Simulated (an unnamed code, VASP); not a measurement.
## Two plane-wave programs on Si

```
CELL_PARAMETERS angstrom
3.84720 0.00000 0.00000
-1.92360 3.33177 0.00000
0.00000 0.00000 18.44470
ATOMIC_POSITIONS crystal
Si 0.33333 0.66667 0.27939
Si 0.66667 0.33333 0.24397
Si 0.66667 0.33333 0.44645
Si 0.33333 0.66667 0.41102
```

Alike in both runs: functional PBE; dispersion D3(BJ); k mesh 9 × 9 × 1; occupations gaussian, width 0.1 eV; no spin polarisation.

The unnamed code relaxed the structure, and its values are those at the end. VASP's run is a single point on that final structure, the one shown.

|  | VASP | unnamed code |
| --- | --- | --- |
| version | VASP 6.6.1 | unnamed code |
| potentials or method | VASP PAW PBE potentials, release 64 (Si) | scalar-relativistic, plane waves, PAW |
| plane-wave cutoff (eV) | 520 | 420 |
| valence electrons in the cell | 16 | 16 |

```tsv
	VASP	unnamed code	unnamed code less VASP
gap on the k mesh at the Fermi level (eV)	0.12	0.12	-0.001
least direct gap on the mesh (eV)	0.22	0.22	-0.002
rms of the force components (eV/Å)	0.003	0.000	-0.0029
```

The unnamed code warned: «dispersion_switch_in_reach».

Time and hardware:

- unnamed code: 69 s of wall time on 1 thread of an Intel Xeon Platinum 8259CL (Skylake/Cascade Lake), started by `dft run input.yaml --threads 1 --pin off --max-ram 3072MiB --backend cpu --events-out ev --progress --plain --runs-dir out`.

Each time is that of a single run on a shared host, so it is rough. The unnamed code's time covers its whole relaxation, of 15 steps. The unnamed code was a development build.
